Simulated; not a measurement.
Level of theory: DFT PBE, scalar-relativistic, plane waves, PAW. Settings: cutoff 420 eV, Γ-centred meshes spaced at most about 0.3 Å⁻¹ (2π included), Gaussian smearing. No spin polarisation.

These are static total energies at zero pressure.

Compare these two cells of LaY3O6, each relaxed at this level.

A.

```cif
data_structure
_symmetry_space_group_name_H-M 'P1'
_symmetry_Int_Tables_number 1
_cell_length_a 4.2271
_cell_length_b 4.3874
_cell_length_c 9.1321
_cell_angle_alpha 82.294
_cell_angle_beta 79.990
_cell_angle_gamma 88.111
_cell_volume 165.27
loop_
_atom_site_label
_atom_site_type_symbol
_atom_site_symmetry_multiplicity
_atom_site_Wyckoff_symbol
_atom_site_fract_x
_atom_site_fract_y
_atom_site_fract_z
_atom_site_occupancy
La1 La 1 a 0.86199 0.12095 0.29809 1
Y1 Y 1 a 0.64330 0.29290 0.79880 1
Y2 Y 1 a 0.45789 0.71366 0.08852 1
Y3 Y 1 a 0.25066 0.88415 0.61081 1
O1 O 1 a 0.93255 0.65721 0.17656 1
O2 O 1 a 0.17721 0.36754 0.70591 1
O3 O 1 a 0.53953 0.22102 0.05281 1
O4 O 1 a 0.76316 0.05607 0.56192 1
O5 O 1 a 0.34584 0.90223 0.36445 1
O6 O 1 a 0.52787 0.78428 0.84213 1
```

B.

```cif
data_structure
_symmetry_space_group_name_H-M 'P-6m2'
_symmetry_Int_Tables_number 187
_cell_length_a 6.0654
_cell_length_b 6.0654
_cell_length_c 6.2279
_cell_angle_alpha 90.000
_cell_angle_beta 90.000
_cell_angle_gamma 120.000
_cell_volume 198.43
loop_
_atom_site_label
_atom_site_type_symbol
_atom_site_symmetry_multiplicity
_atom_site_Wyckoff_symbol
_atom_site_fract_x
_atom_site_fract_y
_atom_site_fract_z
_atom_site_occupancy
La1 La 1 e 0.66667 0.33333 0.00000 1
Y1 Y 1 c 0.33333 0.66667 0.00000 1
Y2 Y 1 d 0.33333 0.66667 0.50000 1
Y3 Y 1 f 0.66667 0.33333 0.50000 1
O1 O 6 n 0.49631 0.50369 0.74319 1
```

Task: Which would you expect to be lower, and how large is the difference?

Result: A is lower, by 118 meV/atom. A has space group P1 (No. 1), 16.5 Å³/atom and a gap of 3.65 eV on its mesh; B has space group P-6m2 (No. 187), 19.8 Å³/atom and a gap of 1.86 eV. Counting O atoms around La and Y (those within 1.25 times the shortest such distance or 1.15 times the sum of covalent radii; a plus sign parts nearer from farther groups; a slash parts the counts of unlike sites), A has La 5+1, Y 5+1/6 and B has La 6, Y 6. The denser one is the lower, and pressure would at first widen the difference. In A, La is surrounded by 5 O at 2.35–2.47 Å, 1 O at 2.80 Å, 1 O at 3.32 Å and 6 Y at 3.47–3.77 Å; Y on its first site has 5 O at 2.27–2.29 Å and 1 O at 2.49 Å; around O on its first site lie 2 Y at 2.24–2.28 Å and 2 La at 2.43–2.47 Å; 7 more sites not described. In B, around La lie 6 O at 2.40 Å, 2 Y at 3.11 Å and 3 Y at 3.50 Å; Y on its first site is surrounded by 6 O at 2.34 Å, 2 Y at 3.11 Å and 3 La at 3.50 Å; O has 3 Y at 2.29–2.34 Å and 1 La at 2.40 Å; 2 more sites not described. Both come from invented guesses. Shaken at random and relaxed again, A came back. The lowest form computed isn't among them: it has space group P3m1 (No. 156), 14.5 Å³/atom and lies 45 meV/atom below the best shown. Checks on A: phonons real on a 2×2×1 q mesh, imaginary between its points (to 8i cm⁻¹, which can come from the interpolation).

Kohn–Sham gaps at this level usually fall short of measured ones. Cells without such a test can be saddle points. Some candidate types were left out of the draw beforehand, so a known form may be missing.
